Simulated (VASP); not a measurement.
# Ni (Pm-3m) in VASP: further runs

The runs below take Ni through single point, with RPBE.

Everything below comes from runs of VASP 6.6.1. Logs are shortened: lines on timing, memory, paths and dates and some standing lists are left out, and cuts for length are marked.

## 1. The crystal as given

It takes space group Pm-3m (No. 221, cubic). The conventional cell has a = 2.352 Å, b = 2.352 Å, c = 2.352 Å, α = 90.00°, β = 90.00°, γ = 90.00°. Around Ni (site symmetry m-3m) lie 6 Ni at 2.35 Å.

This isn't the form of Ni at room conditions, which is fcc.

## 2. Single point, RPBE

File INCAR:

```
SYSTEM = Ni
PREC = Accurate
ENCUT = 520
EDIFF = 1E-6
ISMEAR = -1
SIGMA = 0.1
LREAL = .False.
LASPH = .True.
NELM = 80
ALGO = Normal
ISIF = 2
LWAVE = .False.
LCHARG = .False.
GGA = RP
NBANDS = 11
```

File KPOINTS:

```
regular mesh
0
Gamma
  22 22 22
  0 0 0
```

File POSCAR:

```
Ni
1.0
    2.3518968950      0.0000000000      0.0000000000
    0.0000000000      2.3518968950      0.0000000000
    0.0000000000      0.0000000000      2.3518968950
Ni
1
Direct
    0.0000000000      0.0000000000      0.0000000000
```

Potentials or basis: VASP PAW PBE potentials, release 64 (Ni).

Run with:

```
$ cat potpaw_PBE.64/Ni/POTCAR > POTCAR
$ mpirun -np 1 vasp_std > vasp.out
```

OUTCAR:

```text
SYSTEM = Ni
   PREC = Accurate
   ENCUT = 520
   EDIFF = 1E-6
   ISMEAR = -1
   LREAL = .False.
   LASPH = .True.
   NELM = 80
   ISIF = 2
   GGA = RP

 ion  position               nearest neighbor table
   1  0.000  0.000  0.000-

  LATTYP: Found a simple cubic cell.
 ALAT       =     2.3518968950

  Lattice vectors:

 A1 = (   2.3518968950,   0.0000000000,   0.0000000000)
 A2 = (   0.0000000000,   2.3518968950,   0.0000000000)
 A3 = (   0.0000000000,   0.0000000000,   2.3518968950)

Analysis of symmetry for initial positions (statically):
=====================================================================
 Subroutine PRICEL returns:
 Original cell was already a primitive cell.

 Routine SETGRP: Setting up the symmetry group for a
 simple cubic supercell.

 Subroutine GETGRP returns: Found 48 space group operations
 (whereof 48 operations were pure point group operations)
 out of a pool of 48 trial point group operations.

The static configuration has the point symmetry O_h .

Analysis of symmetry for dynamics (positions and initial velocities):
=====================================================================
 Subroutine PRICEL returns:
 Original cell was already a primitive cell.

 Routine SETGRP: Setting up the symmetry group for a
 simple cubic supercell.

 Subroutine GETGRP returns: Found 48 space group operations
 (whereof 48 operations were pure point group operations)
 out of a pool of 48 trial point group operations.

The dynamic configuration has the point symmetry O_h .

 Subroutine INISYM returns: Found 48 space group operations
 (whereof 48 operations are pure point group operations),
 and found     1 'primitive' translations

----------------------------------------------------------------------------------------

                                     Primitive cell

  volume of cell :      13.0093

  direct lattice vectors                    reciprocal lattice vectors
     2.351896895  0.000000000  0.000000000     0.425188707  0.000000000  0.000000000
     0.000000000  2.351896895  0.000000000     0.000000000  0.425188707  0.000000000
     0.000000000  0.000000000  2.351896895     0.000000000  0.000000000  0.425188707

  length of vectors
     2.351896895  2.351896895  2.351896895     0.425188707  0.425188707  0.425188707

  position of ions in fractional coordinates (direct lattice)
     0.000000000  0.000000000  0.000000000

[... 81 lines left out ...]
   ISIF   =      2    stress and relaxation
   ISYM   =      2    0-nonsym 1-usesym 2-fastsym
   POTIM  = 0.5000    time-step for ionic-motion
   TEBEG  =    0.0;   TEEND  =   0.0 temperature during run
   PSTRESS=    0.0 pullay stress
   NELECT =      10.0000    total number of electrons
   NUPDOWN=      -1.0000    fix difference up-down
   EMIN   =  10.00;   EMAX   =-10.00  energy-range for DOS
   EFERMI =   0.00;   METHOD = LEGACY
   ISMEAR =    -1;   SIGMA  =   0.10  broadening in eV -4-tet -1-fermi 0-gaus
   EFERMI_NEDOS =   21; number of points for ismear=-14 and -15
   IALGO  =     38    algorithm
   IMIX   =      4    mixing-type and parameters
     AMIX     =   0.40;   BMIX     =  1.00
     AMIX_MAG =   1.60;   BMIX_MAG =  1.00
  volume/ion in A,a.u.               =      13.01        87.79
  Fermi-wavevector in a.u.,A,eV,Ry     =   1.499650  2.833927 30.598820  2.248950
  Thomas-Fermi vector in A             =   2.611252
   LORBIT       =      0    0 simple, 1 ext, 2 COOP (PROOUT), +10 PAW based schemes
   GGA     = RP    functional components
   LHFCALC =     F    Hartree Fock is set to
   AEXX    =    0.0000 exact exchange contribution
   IVDW    =     0    specifies the selected vdW correction
   LEPSILON=     F    determine dielectric tensor
   LRPA    =     F    only Hartree local field effects (RPA)
 non-spin polarized calculation
  energy-cutoff  :      520.00
  volume of cell :       13.01
 maximum number of plane-waves:       365
 NGX is ok and might be reduce to    18
   NGX =  9   NGY =  9   NGZ =  9

 number of electron      10.0000004 magnetization

 Free energy of the ion-electron system (eV)
  ---------------------------------------------------
  ext. energy  EPLUGINS =         0.00000000
  ---------------------------------------------------
  free energy    TOTEN  =        -4.30046735 eV

  energy without entropy =       -4.22028967  energy(sigma->0) =       -4.26037851

 E-fermi :   7.1518     XC(G=0): -12.0084

 val. band max:        7.1510428739   @ k =   0.0909   0.0455   0.0455
 cond. band min:       7.1582016873   @ k =   0.2727   0.0909   0.0000
 fundamental gap:      0.0071588135
 Fermi energy:         7.1518216899

 k-point     1 :       0.0000    0.0000    0.0000
  band No.  band energies     occupation
      1      -0.5424      2.00000
      2       4.0280      2.00000
      3       4.0280      2.00000
      4       7.1866      0.82794
      5       7.1866      0.82794
      6       7.1866      0.82793
      7      26.3240      0.00000
      8      26.3240      0.00000
      9      26.3240      0.00000
     10      30.0099      0.00000
     11      30.0099      0.00000
[... 309 lines left out ...]
 k-point    24 :       0.0909    0.0909    0.0000
  band No.  band energies     occupation
      1      -0.0683      2.00000
      2       4.1262      2.00000
      3       4.2001      2.00000
      4       7.0131      1.60036
      5       7.0947      1.27787
      6       7.1227      1.14458
      7      23.5844      0.00000
      8      24.2190      0.00000
      9      26.9641      0.00000
     10      30.8839      0.00000
     11      33.3461      0.00000

 [... further k-points ...]

------------------------ aborting loop because EDIFF is reached ----------------------------------------

  FORCE on cell =-STRESS in cart. coord.  units (eV):
  Direction    XX          YY          ZZ          XY          YZ          ZX
  --------------------------------------------------------------------------------------
  -------------------------------------------------------------------------------------
  Total        0.0024276      0.0024276      0.0024276     -0.0000000      0.0000000      0.0000000
  in kB        0.2989719      0.2989719      0.2989719     -0.0000000      0.0000000      0.0000000
  external PRESSURE =       0.2989719 kB  Pullay stress =       0.0000000 kB

 VOLUME and BASIS-vectors are now :
 -----------------------------------------------------------------------------
  energy-cutoff  :      520.00
  volume of cell :       13.01
      direct lattice vectors                 reciprocal lattice vectors
     2.351896895  0.000000000  0.000000000     0.425188707  0.000000000  0.000000000
     0.000000000  2.351896895  0.000000000     0.000000000  0.425188707  0.000000000
     0.000000000  0.000000000  2.351896895     0.000000000  0.000000000  0.425188707

 POSITION                                       TOTAL-FORCE (eV/Angst)
 -----------------------------------------------------------------------------------
      0.00000      0.00000      0.00000         0.000000      0.000000      0.000000
 -----------------------------------------------------------------------------------
    total drift:                                0.000000      0.000000      0.000000

  FREE ENERGIE OF THE ION-ELECTRON SYSTEM (eV)
  ---------------------------------------------------
  free  energy   TOTEN  =        -4.3004673463 eV

  energy  without entropy=       -4.2202896658  energy(sigma->0) =       -4.26037851
```

Run time: 13 s. Hardware: 1 thread of Intel Xeon 6975P-C (Granite Rapids), shared host; peak memory 0.15 GiB.

What came out:

- Free energy: -4.3005 eV
- Pressure: 0.0 GPa
- Band gap on the k mesh: none (metal or under the smearing width)

Caveat: the PAW data sets were made with another functional, which shifts forces and pressure a little; the run has no spin polarisation. Spin polarisation is off, so any magnetic state and its effect on volume and gap are missing.

## 3. Single point, RPBE

This run uses another cell than the first one, of 12.49 Å³/atom, 0.960 times its volume.

File INCAR:

```
ALGO     = Fast           # electronic algorithm
EDIFF    = 1E-7           # SCF threshold, eV
ENCUT    = 520            # plane-wave cutoff, eV
GGA      = RP             # functional
ISIF     = 2              # what is computed and relaxed
ISMEAR   = -1             # smearing method
LASPH    = T              # aspherical terms in the spheres
LCHARG   = F              # write CHGCAR
LREAL    = F              # projectors in reciprocal space
LWAVE    = F              # write WAVECAR
NBANDS   = 11             # bands
NELM     = 80             # most SCF steps
PREC     = Accurate       # precision mode
SIGMA    = 0.1            # smearing width, eV
```

File KPOINTS:

```
k-points
0
Gamma
  22 22 22
```

File POSCAR:

```
Ni
1.0
    2.3201106080      0.0000000000      0.0000000000
    0.0000000000      2.3201106080      0.0000000000
    0.0000000000      0.0000000000      2.3201106080
Ni
1
Direct
    0.0000000000      0.0000000000      0.0000000000
```

Potentials or basis: VASP PAW PBE potentials, release 64 (Ni).

Run with:

```
$ cat potpaw_PBE.64/Ni/POTCAR > POTCAR
$ mpirun -np 1 vasp_std > vasp.out
```

Run time: 19 s. Hardware: 1 thread of Intel Xeon 6975P-C (Granite Rapids), shared host; peak memory 0.15 GiB.

It converged, with:

| Quantity | Value |
| --- | --- |
| Free energy | -4.2915 eV |
| Pressure | 5.8 GPa |
| Band gap on the k mesh | none (metal or under the smearing width) |

Levels at points of the mesh, in eV from the Fermi level:
| k point | band 2 | band 3 | band 4 | band 5 | band 6 | band 7 | band 8 | band 9 |
| --- | --- | --- | --- | --- | --- | --- | --- | --- |
| (0.00, 0.00, 0.00) | -3.31 | -3.31 | 0.04 | 0.04 | 0.04 | 19.65 | 19.65 | 19.65 |
| (0.50, 0.00, 0.00) | -2.87 | -1.02 | -1.02 | -1.01 | 0.14 | 3.91 | 24.56 | 26.83 |
| (0.50, 0.50, 0.00) | -2.53 | -0.80 | -0.80 | 0.76 | 5.31 | 5.31 | 11.41 | 11.58 |
| (0.50, 0.50, 0.50) | -2.96 | -2.96 | 0.82 | 0.82 | 12.00 | 12.00 | 12.00 | 13.83 |

Caveat: the PAW data sets were made with another functional, which shifts forces and pressure a little; the run has no spin polarisation.

## 4. Single point, RPBE

This run uses another cell than the first one, of 14.05 Å³/atom, 1.080 times its volume.

File INCAR:

```
PREC = Accurate
ENCUT = 520
EDIFF = 1E-6
ISMEAR = -1
SIGMA = 0.1
LREAL = F
LASPH = T
NELM = 100
ALGO = Fast
ISIF = 2
LWAVE = F
LCHARG = F
GGA = RP
NBANDS = 11
```

File KPOINTS:

```
Automatic mesh
0
Gamma
  22 22 22
```

File POSCAR:

```
Ni
1.0
    2.4130122717      0.0000000000      0.0000000000
    0.0000000000      2.4130122717      0.0000000000
    0.0000000000      0.0000000000      2.4130122717
Ni
1
Direct
    0.0000000000      0.0000000000      0.0000000000
```

Run with:

```
$ cat potpaw_PBE.64/Ni/POTCAR > POTCAR
$ mpirun -np 1 vasp_std > vasp.out
```

Wall time 17 s (1 thread of Intel Xeon 6975P-C (Granite Rapids), shared host); peak memory 0.16 GiB.

It converged, with:

* Free energy: -4.2718 eV
* Pressure: -8.0 GPa
* Band gap on the k mesh: none (metal or under the smearing width)

Levels at points of the mesh, in eV from the Fermi level:
```csv
k point,band 2,band 3,band 4,band 5,band 6,band 7,band 8,band 9
"(0.00, 0.00, 0.00)",-2.81,-2.81,0.02,0.02,0.02,18.29,18.29,18.29
"(0.50, 0.00, 0.00)",-2.44,-0.86,-0.86,-0.67,0.10,3.36,23.43,24.93
"(0.50, 0.50, 0.00)",-2.18,-0.69,-0.69,0.62,5.03,5.03,10.15,10.74
"(0.50, 0.50, 0.50)",-2.48,-2.48,0.67,0.67,10.98,10.98,10.98,13.47
```

Caveat: the PAW data sets were made with another functional, which shifts forces and pressure a little; the run has no spin polarisation. Spin polarisation is off, so any magnetic state and its effect on volume and gap are missing.

## 5. Summary

| cell | gap on the mesh (eV) | pressure (GPa) |
| --- | --- | --- |
| Pm-3m, 13.01 Å³/atom | none | 0.0 |
| Pm-3m, 12.49 Å³/atom | none | 5.8 |
| Pm-3m, 14.05 Å³/atom | none | -8.0 |

Alike in all rows: task single point; level RPBE; potentials or basis VASP PAW PBE potentials, release 64 (Ni); no spin polarisation; k mesh 22 × 22 × 22; cutoff (eV) 520; smearing fermi-dirac 0.1 eV.

Every run on the cell as given and a fine mesh finds a metal.

Caveats: the PAW data sets were made with another functional, which shifts forces and pressure a little; the run has no spin polarisation.

Total energies depend on the potentials used, so only differences within one code and one set of settings carry meaning.
